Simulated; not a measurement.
## ThI3 in the ReO3-type structure

Level of theory: DFT, PBEsol, scalar-relativistic, no spin polarisation; plane waves to 420 eV with PAW datasets, Γ-centred 6×6×6 mesh, 0.05 eV Gaussian smearing. The datasets are the program's generated set soft_2.

```
CELL_PARAMETERS angstrom
6.09048 0.00000 0.00000
0.00000 6.09048 0.00000
0.00000 0.00000 6.09048
ATOMIC_POSITIONS crystal
Th 0.00000 0.00000 0.00000
I 0.50000 0.00000 0.00000
I 0.00000 0.00000 0.50000
I 0.00000 0.50000 0.00000
```

This is a trial structure; measured cells of the compound in the Crystallography Open Database are in space group Cccm. The ideal cubic cell shuts out tilts of the octahedra, which such structures often take.

The run above is the reference. The same cell was run again with other input settings; several of them aren't fit for production, so the rows show the settings' effect and aren't properties of the material.

```tsv
keys changed	outcome	ΔE (meV/atom)	P (GPa)	gap on the mesh (eV)	cell moment (μB)	largest force component (eV/Å)	SCF iterations	rough core-seconds	new warnings
none (reference)	converged	0.0	0.0	metal	–	0.000	–	–	–
scf.occupations.width: 0.05 → 0.001	converged	0.2	0.0	metal	–	0.000	10	25	–
basis.ecutwfc: 420 → "33.1 Ry"; scf.lower_state_search: "light"; scf.occupations.width: 0.05 → 0.005	converged	-0.3	0.0	metal	–	0.000	8	24	–
kpoints.mp_grid.grid: [6, 6, 6] → [4, 4, 4]; hamiltonian.xc: "pbesol" → "lda"	converged	–	-0.6	metal	–	0.000	8	10	–
basis.ecutwfc: 420 → "200 eV"; hamiltonian.xc: "pbesol" → "revpbe"	converged	–	1.7	metal	–	0.000	8	7	cutoff below recommended
kpoints.mp_grid.shift: [0.5, 0.5, 0.5]	converged	4.7	0.0	metal	–	0.000	8	16	–
kpoints.mp_grid.grid: [6, 6, 6] → [8, 8, 8]	converged	-0.6	0.0	metal	–	0.000	7	40	–
basis.xc_grid: 4	converged	0.0	0.0	metal	–	0.000	8	23	–
```

ΔE is the energy with the smearing extrapolated to zero. It is left out where the change alters the Hamiltonian or the spin treatment. The varied runs start from atomic densities (corrected by the program's trained start where that serves), with the default search for lower states unless a row changes it.

What happens with these changes: scf.occupations.method: "gaussian" → "cold"; scf.occupations.width: 0.05 → 0.005?

outcome converged, ΔE (meV/atom) 0.2, P (GPa) 0.0, gap on the mesh (eV) metal, largest force component (eV/Å) 0.000, SCF iterations 8, rough core-seconds 29.

1 further run (cut off, refused for memory, with changed atoms or starts, or in doubt) is left out.

Of the reference: These numbers lack spin–orbit coupling. The cell is a metal with an odd number of electrons, and spin polarisation wasn't tried. The program warned that the potential is rough where the density is thin (voids or gaps), so long spacings are poorly fixed.

Hardware used for the timed runs behind this: 4 threads of Arm Neoverse N1. The hosts were shared with other jobs. The program was a development build.
